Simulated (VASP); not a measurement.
## Results of a VASP single-point calculation on LiBr (strained rocksalt)

POSCAR

```
Li Br
 1.0000000000000000
     0.0547566831000000    2.7395304249999999    2.7395304249999999
     2.7395304249999999    0.0547566831000000    2.7395304249999999
     2.7395304249999999    2.7395304249999999    0.0547566831000000
 Li  Br
   1   1
Cartesian
  0.0000000000000000  0.0000000000000000  0.0000000000000000
  2.7669087665500007  2.7669087665500003  2.7669087665500003
```

```
gap between bands v and c : 6.01 eV
least direct gap          : 6.01 eV
```

Band v is the last that the valence electrons fill when counted band by band, and c is the next. Levels in eV from the top of v:

| point | v−1 | v | c | c+1 |
| --- | --- | --- | --- | --- |
| Γ | 0.00 | 0.00 | 6.01 | 10.86 |
| X | -1.40 | -1.21 | 7.07 | 7.63 |
| K | -2.09 | -0.92 | 7.49 | 9.38 |
| L | -0.26 | -0.26 | 6.50 | 9.03 |
| W | -2.36 | -1.29 | 8.95 | 9.44 |

Question: Which of these levels of theory gave these results?
A. r²SCAN
B. PBE0
C. LDA
D. PBE
E. PBEsol
F. PBE with spin–orbit coupling
G. HSE06

Answer: A.

The INCAR was:

```
ALGO = Normal
NBANDS = 12
ISIF = 2
SIGMA = 0.01
LREAL = .FALSE.
ENCUT = 520
IBRION = -1
LASPH = .TRUE.
LWAVE = .FALSE.
PREC = Accurate
METAGGA = R2SCAN
NELM = 120
EDIFF = 1E-7
LCHARG = .FALSE.
ISMEAR = 0
NSW = 0
```

The r2SCAN single point behind this (2 atoms in its input) took 85 s (wall time) on one MPI rank of Intel Xeon 6975P-C. Launch command: `mpirun -np 1 vasp_std`. The host was shared with other jobs.
